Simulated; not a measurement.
Theory: DFT PBE, scalar-relativistic, plane waves, PAW. All cells share a 420 eV cutoff and Γ-centred k meshes spaced about 0.3 Å⁻¹ or finer (0.25 for metals, 2π included). No spin polarisation.

Structures of Si3As2, relaxed with PBE:

A.

```
Si As
1.0
     3.74212    0.00000    0.00000
    -1.87106    3.24077    0.00000
     0.00000    0.00000   20.40304
Si As
6 4
Direct
  0.33333 0.66667 0.52057
  0.66667 0.33333 0.47943
  0.66667 0.33333 0.36419
  0.33333 0.66667 0.63581
  0.00000 0.00000 0.05728
  0.00000 0.00000 0.94272
  0.00000 0.00000 0.68887
  0.00000 0.00000 0.31113
  0.33333 0.66667 0.11009
  0.66667 0.33333 0.88991
```

B.

```
Si As
1.0
     3.76374    0.00000    0.00000
    -1.88187    3.25949    0.00000
     0.00000    0.00000   19.59628
Si As
6 4
Direct
  0.00000 0.00000 0.06037
  0.33333 0.66667 0.10273
  0.33333 0.66667 0.22274
  0.00000 0.00000 0.93963
  0.66667 0.33333 0.89727
  0.66667 0.33333 0.77726
  0.33333 0.66667 0.72228
  0.66667 0.33333 0.27772
  0.33333 0.66667 0.46557
  0.66667 0.33333 0.53443
```

C.

```
Si As
1.0
     1.82047    1.05105    7.95757
    -1.82047    1.05105    7.95757
     0.00000   -2.10210    7.95757
Si As
3 2
Direct
  0.39899 0.39899 0.39899
  0.60101 0.60101 0.60101
  0.00000 0.00000 0.00000
  0.78664 0.78664 0.78664
  0.21336 0.21336 0.21336
```

With PBE the energies per atom relative to A are: B +38 meV, C +266 meV.

Question: What do the differences become with r2SCAN (500 eV) at these PBE geometries?

Answer: The order stays A < B < C.

```tsv
cell	group	coarse PBE screen (meV/atom, to 10)	PBE, fine mesh (meV/atom)	r2SCAN at the PBE cell (meV/atom)	r2SCAN pressure (GPa)	gap PBE (eV)	gap r2SCAN (eV)
A	P-3m1	0	0	0	-1.7	0.88	1.12
B	P-3m1	30	38	50	-1.6	0.49	0.68
C	R-3m	230	266	355	-1.4	0.00	0.00
```

Energies count from A, gaps are read on the mesh, and pressure is positive in compression.

No dispersion correction is applied, so the spacing and binding between layers, chains or molecules are poorly described (P-3m1 at 24.7 Å³/atom, P-3m1 at 24.0 Å³/atom, R-3m), and this can change margins and order among such cells. Kohn–Sham gaps at this level usually fall short of measured ones. With atoms moved at random, A and B came back. C had no clear such test and can be a saddle point.

Wall time of the runs, where recorded: r2SCAN single point (3 runs, 5 to 10 atoms), 72 to 79 s each on one thread; PBE cell relaxation (3 runs, 5 to 10 atoms), 87 s to 4.5 min each on one thread; PBE phonon run, 17 min on 3 threads. They ran on Intel Xeon Platinum 8259CL (Skylake/Cascade Lake). Launch command of the longest: `dft run input.yaml --threads 3 --pin off --max-ram 7680MiB --backend cpu --events-out ev --progress --plain --runs-dir out`. This isn't a like-for-like benchmark. The hosts were shared with other jobs. The program was a development build.
